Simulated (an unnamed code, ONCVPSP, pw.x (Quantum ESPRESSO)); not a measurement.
**Equation-of-state test of one ONCV potential (Si (Z = 14))**

silicon (Si), optimised norm-conserving Vanderbilt (ONCV), made with ONCVPSP 4.0.1 (LDA (Perdew-Wang 92), scalar-relativistic). Core [Ne], reference 3s2 3p2. Waves: 3s: rc 1.60 bohr, ncon 3, nbas 7, qcut 3.9 1/bohr, 2 projectors, debl 3.7 Ha; 3p: rc 2.05 bohr, ncon 4, nbas 7, qcut 4.8 1/bohr, 2 projectors, debl 3 Ha; d scattering state at 0.16 Ha: rc 1.80 bohr, ncon 4, nbas 8, qcut 5.2 1/bohr, 2 projectors, debl 0.5 Ha. Local part: polynomial inside 1.15 bohr (lpopt 5, dvloc0 0 Ha). Core correction: polynomial model core, fcfact 0.7.

Atomic tests: cutoffs needed: 7.6 Ha and 29 Ha (the cutoffs (Ha) at which the residual kinetic energy of the hardest occupied pseudo-wave falls to 1 and 0.1 mHa per electron) The cutoffs count occupied waves only; projector 2 of the s channel, the hardest unoccupied one, needs 21 Ha at the loose tolerance.; ghost test: no bound ghost flagged; GHOST(+) flagged for s at 138.8 eV; largest excitation error: +44 meV (all-electron minus pseudo) for 3s1 3p0, out of 4 test configurations.

Crystal test: diamond Si in pw.x 7.5, no spin, 9³ k-points, Fermi–Dirac smearing 0.01 Ry, cutoffs 70/280 Ry. The reference is all-electron LAPW (unnamed code) with the same functional, mesh and smearing; V0 and B0 come from Birch–Murnaghan fits to the pressures at five volumes. Errors are pseudo minus all-electron; Δ is the rms difference of the E(V) curves that follow from these fits, minima aligned, over ±6 % about the mean V0. Mesh and smearing are coarse, so the numbers serve the comparison and aren't converged zero-temperature values; the lattice is a test structure that the element need not adopt.

All-electron: a0 = 5.400 Å (V0 = 19.69 Å³/atom), B0 = 96.2 GPa.

Q: How far does the potential miss the all-electron equation of state?

A: mean pressure error (GPa): -0.33; a0 (Å): 5.394; a0 error (%): -0.12; B0 error (%): -0.2; Δ (meV/atom): 1.4.

```
V (Å³/atom)  P all-electron (GPa)  P pseudo (GPa)
     18.709                  5.46            5.04
     19.202                  2.53            2.16
     19.694                 -0.03           -0.36
     20.186                 -2.29           -2.58
     20.679                 -4.26           -4.52
```

Q: At the middle volume, how do free energy and pressure move when the wave cutoff is lowered (ecutrho kept at four times it)?

A:

```csv
cutoff (Ry),shift of F (meV/atom),shift of P (GPa)
32,+5.5,-0.08
42,+3.7,-0.00
56,+1.1,-0.06
```

Input at the middle volume:

```
&control
  calculation='scf', prefix='x', pseudo_dir='./', outdir='./tmp', tstress=.true., disk_io='none'
/
&system
  ibrav=0, nat=2, ntyp=1, ecutwfc=70, ecutrho=280, nbnd=11,
  occupations='smearing', smearing='fd', degauss=0.01
/
&electrons
  conv_thr=1e-09, mixing_beta=0.4, electron_maxstep=70
/
ATOMIC_SPECIES
Si 1.0 Si.UPF
CELL_PARAMETERS angstrom
  0.00000000 2.70050288 2.70050288
  2.70050288 0.00000000 2.70050288
  2.70050288 2.70050288 0.00000000
ATOMIC_POSITIONS crystal
Si 0.0000 0.0000 0.0000
Si 0.2500 0.2500 0.2500
K_POINTS automatic
9 9 9 0 0 0
```

```bash
pw.x < Si.scf.in > Si.scf.out
```

Lines of the output:

```
Message from routine setup:
     using ibrav=0 with symmetry is DISCOURAGED, use correct ibrav instead
     lattice parameter (alat)  =       7.2170  a.u.
     unit-cell volume          =     265.8034 (a.u.)^3
     number of electrons       =         8.00
     number of Kohn-Sham states=           11
     kinetic-energy cutoff     =      70.0000  Ry
     charge density cutoff     =     280.0000  Ry
     scf convergence threshold =      1.0E-09
     Exchange-correlation= SLA  PW   NOGX NOGC
     number of k points=    35  Fermi-Dirac smearing, width (Ry)=  0.0100
     iteration #  1     ecut=    70.00 Ry     beta= 0.40
     total energy              =     -22.72397524 Ry
     estimated scf accuracy    <       0.06082387 Ry
     iteration #  2     ecut=    70.00 Ry     beta= 0.40
     total energy              =     -22.71986975 Ry
     estimated scf accuracy    <       0.01556447 Ry
     iteration #  3     ecut=    70.00 Ry     beta= 0.40
     total energy              =     -22.72083736 Ry
     estimated scf accuracy    <       0.00025353 Ry
     iteration #  4     ecut=    70.00 Ry     beta= 0.40
     c_bands:  1 eigenvalues not converged
     c_bands:  1 eigenvalues not converged
     total energy              =     -22.72086500 Ry
     estimated scf accuracy    <       0.00000390 Ry
     iteration #  5     ecut=    70.00 Ry     beta= 0.40
     total energy              =     -22.72086601 Ry
     estimated scf accuracy    <       0.00000022 Ry
     iteration #  6     ecut=    70.00 Ry     beta= 0.40
     total energy              =     -22.72086603 Ry
     estimated scf accuracy    <          4.7E-09 Ry
     iteration #  7     ecut=    70.00 Ry     beta= 0.40
     the Fermi energy is     6.4125 ev
!    total energy              =     -22.72086603 Ry
     estimated scf accuracy    <          3.2E-10 Ry
     smearing contrib. (-TS)   =      -0.00037266 Ry
     The total energy is F=E-TS. E is the sum of the following terms:
     one-electron contribution =       5.17916826 Ry
     hartree contribution      =       1.07951352 Ry
     xc contribution           =     -12.09004958 Ry
     ewald contribution        =     -16.88912557 Ry
     convergence has been achieved in   7 iterations
          total   stress  (Ry/bohr**3)                   (kbar)     P=       -3.64
     Message from routine punch:
     Nothing written, as per user request (disk_io='none')
```

The run at the middle volume (35 k-points, 7 iterations) took about 15 s on one core of a shared host (AMD EPYC 7R43 64-Core Processor, 256 threads, 1004 GiB, load 158).
